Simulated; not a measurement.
## PaAs2 (UAs2-type structure)

Method: PBE, scalar-relativistic; collinear spin; PAW, 420 eV, Γ-centred 8×8×4 mesh, 0.05 eV Gaussian smearing. The datasets are the program's generated set soft_2.

```xyz
6
Lattice="4.0190 0.0000 0.0000 0.0000 4.0190 0.0000 0.0000 0.0000 8.1421" Properties=species:S:1:pos:R:3 pbc="T T T"
Pa    2.0095    0.0000    2.2828
Pa    0.0000    2.0095    5.8592
As    2.0095    0.0000    5.2221
As    0.0000    2.0095    2.9200
As    0.0000    0.0000    0.0000
As    2.0095    2.0095    0.0000
```

The start was a prototype's sites filled with these elements; the Crystallography Open Database holds the compound in this structure.

Magnetic state: non-magnetic, site spin moments none.

The cell is relaxed to zero pressure at this level.

The cell has space group P4/nmm (read at 0.01 Å). In it the stress is -0.01, -0.01, 0.00, 0.00, 0.00, 0.00 GPa and the largest force component 0.008 eV/Å. Each change below starts from this cell, without further relaxation. Stress is in GPa, positive in compression, in the order xx, yy, zz, yz, xz, xy; energies are counted from the cell above and are free energies with the smearing's entropy, which match forces and stress in a metal.

Question: One atom was moved along a Cartesian axis, and these forces appeared. Which atom, and about how far?
| atom | Fx (eV/Å) | Fy | Fz |
| --- | --- | --- | --- |
| Pa1 | 0.000 | 0.070 | -0.006 |
| Pa2 | 0.000 | 0.737 | 0.055 |
| As3 | 0.000 | -0.925 | -0.062 |
| As4 | 0.000 | 0.058 | 0.005 |
| As5 | 0.000 | -0.001 | 0.000 |
| As6 | 0.000 | 0.062 | 0.008 |

Answer: Atom 3 (As) is moved by 0.12 Å along y; the energy changes by 55.5 meV per cell.

Question: What happens when atom 5 (As) is moved by 0.12 Å along x?

Answer: The energy changes by 30.9 meV per cell, and the force on it along the shift is -0.517 eV/Å (−F/u = 4.31 eV/Å²). Stress: 0.09, 0.07, 0.27, 0.00, 0.44, 0.00.
| atom | Fx (eV/Å) | Fy | Fz |
| --- | --- | --- | --- |
| Pa1 | 0.202 | 0.000 | 0.064 |
| Pa2 | -0.003 | 0.000 | -0.009 |
| As3 | 0.063 | 0.000 | -0.008 |
| As4 | -0.001 | 0.000 | 0.001 |
| As5 | -0.517 | 0.000 | -0.024 |
| As6 | 0.256 | 0.000 | -0.024 |

Question: What stress follows from an engineering strain of 2 % in xx, atoms carried along?

Answer: -3.49, -1.59, -1.31, 0.00, 0.00, 0.00 GPa; the energy changes by 29.3 meV per cell.
```
atom  Fx (eV/Å)     Fy      Fz
 Pa1      0.000  0.000  -0.047
 Pa2      0.000  0.000   0.047
 As3      0.000  0.000   0.025
 As4      0.000  0.000  -0.025
 As5      0.000  0.000   0.051
 As6      0.000  0.000  -0.051
```
The change of the stress over the strain gives a clamped-atom stiffness of about 174 GPa for this component, a secant value that lies under the elastic constant in tension and over it in compression, by several per cent for each per cent of strain.
In a harmonic crystal the energy would rise by V(½Cε² − σ₀ε), with σ₀ the stress of the unstrained cell, = 28.8 meV, which matches.

Question: What stress follows from an engineering strain of -2 % in xy, atoms carried along?

Answer: 0.14, 0.14, -0.10, 0.00, 0.00, 1.46 GPa; the energy changes by 11.4 meV per cell.
| atom | Fx (eV/Å) | Fy | Fz |
| --- | --- | --- | --- |
| Pa1 | 0.000 | 0.000 | -0.037 |
| Pa2 | 0.000 | 0.000 | 0.037 |
| As3 | 0.000 | 0.000 | -0.018 |
| As4 | 0.000 | 0.000 | 0.018 |
| As5 | 0.000 | 0.000 | 0.000 |
| As6 | 0.000 | 0.000 | 0.000 |
The change of the stress over the strain gives a clamped-atom stiffness of about 73 GPa for this component.
In a harmonic crystal the energy would rise by V(½Cε² − σ₀ε), with σ₀ the stress of the unstrained cell, = 12.0 meV, close to the run's value; the rest is anharmonic or numerical.

Question: All atoms and the cell are disturbed at random:
```
CELL_PARAMETERS angstrom
3.98685 -0.01365 0.00074
-0.01365 4.00447 -0.01785
0.00151 -0.03617 8.07388
ATOMIC_POSITIONS crystal
Pa 0.47446 0.02145 0.28836
Pa 0.03763 0.48862 0.69028
As 0.45984 0.00877 0.62495
As 0.99640 0.42746 0.39597
As 0.98191 0.04841 0.98479
As 0.54976 0.50529 0.01565
```
Give the energy change, the stress and the forces.

Answer: 2547.0 meV per cell; stress 7.25, 8.10, 18.51, 2.87, -1.13, -1.93 GPa.
```tsv
atom	Fx (eV/Å)	Fy	Fz
Pa1	0.724	-2.161	-1.479
Pa2	-2.173	1.386	6.395
As3	2.531	-1.027	0.930
As4	-0.902	2.090	-5.738
As5	0.653	-0.756	0.926
As6	-0.833	0.468	-1.035
```

Question: All atoms and the cell are disturbed at random:
```
CELL_PARAMETERS angstrom
3.97387 -0.00965 0.00051
-0.00965 3.98875 -0.00452
0.00103 -0.00916 8.13204
ATOMIC_POSITIONS crystal
Pa 0.48907 0.00570 0.27892
Pa 0.97484 0.50803 0.72612
As 0.53604 0.98089 0.63848
As 0.97308 0.48516 0.35287
As 0.02042 0.01118 0.99332
As 0.50654 0.50903 0.01029
```
Give the energy change, the stress and the forces.

Answer: 437.2 meV per cell; stress 4.21, 5.66, 2.31, -0.07, 1.65, -0.41 GPa.
| atom | Fx (eV/Å) | Fy | Fz |
| --- | --- | --- | --- |
| Pa1 | -0.208 | -0.620 | 0.113 |
| Pa2 | 1.806 | -0.825 | -0.301 |
| As3 | -1.858 | 0.898 | -0.118 |
| As4 | 0.681 | 0.713 | 0.460 |
| As5 | -0.287 | -0.096 | 0.567 |
| As6 | -0.135 | -0.069 | -0.721 |

Scalar-relativistic only: spin–orbit splittings of the heavy atoms' levels are missing.

Cost: 7 timed runs behind this (inputs of 6 atoms) needed 28 s to 2 min of wall time each (median 56 s), on 4 threads of Arm Neoverse V2. Launch command: `dft run input.yaml --threads 4 --pin off --max-ram 8192MiB --backend cpu --events-out ev --progress --plain --runs-dir out`. The hosts were shared with other jobs. The program was a development build.
